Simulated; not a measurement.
AgI (zincblende) under strain

AgI built on the zincblende prototype, relaxed with r2SCAN. It is cubic, F-43m (No. 216); conventional cell a = 6.577 Å, 35.57 Å³ an atom. Ag has 4 I at 2.85 Å; I has 4 Ag at 2.85 Å.

The axes x, y and z are those of this cell:
```yaml
crystal:
  lattice:
    - [0.00000, 3.28857, 3.28857]
    - [3.28857, 0.00000, 3.28857]
    - [3.28857, 3.28857, 0.00000]
  atoms:
    - { symbol: Ag, position: [0.00000, 0.00000, 0.00000] }
    - { symbol: I, position: [0.25000, 0.25000, 0.25000] }
```

Unstrained: The PBE gap is direct at Γ: 1.341 eV. The r2SCAN gap is direct at Γ: 1.823 eV. HSE06 gives a direct gap of 2.506 eV at Γ. Meshes: PBE 6×6×6, r2SCAN 6×6×6, HSE06 4×4×4. Strains are changes of length per length. After each strain the atoms were relaxed again with r2SCAN within the symmetry that the strain leaves, so tilts or polar shifts that break it weren't tested; points keep the names that they have in the unstrained zone. The values are computed, spin-unpolarised, and not measurements.

Changes of the least gap in eV (an overlap counts as a negative gap):
```json
{"strain": "epitaxial +1.5 % in the xy plane, free normal strain -2.59 %", "volume change (%)": "+0.4", "space group": "I-4m2", "PBE": "-0.041", "r2SCAN": "-0.041", "HSE06": "-0.043", "energy rise, r2SCAN (meV/atom)": "0.7"}
```

Epitaxial +1.5 % in the xy plane, free normal strain -2.59 %. HSE06: the gap goes from 2.506 to 2.463 eV (-0.043 eV); with r2SCAN the top three valence levels at Γ, degenerate before, become 1+2 from the top over 64 meV. Stress change with r2SCAN, compression positive: xx -0.19, yy -0.19, zz +0.01 GPa.

No spin-orbit coupling is included; it can move band edges with weight on the heavy atoms by tenths of an eV.

The meshes of the hybrids are coarse, so their gaps aren't converged to the digits shown.

The splittings at Γ are without spin-orbit coupling, which regroups them where it is of like size or larger.

Wall-clock times with 2 atoms in the input: PBE single point (2 runs), 3.6 to 5.6 s each; r2SCAN single point (2 runs), 8.3 to 10 s each; HSE06 single point (2 runs), 62 s to 2.2 min each. They ran on 2 to 4 threads of Arm Neoverse N1 (where recorded). Launch command of the longest: `dft run input.yaml --threads 4 --pin off --max-ram 3686MiB --backend cpu --events-out ev --progress --plain --runs-dir out`. This isn't a like-for-like benchmark. Some hosts were shared, and the program was a development build.
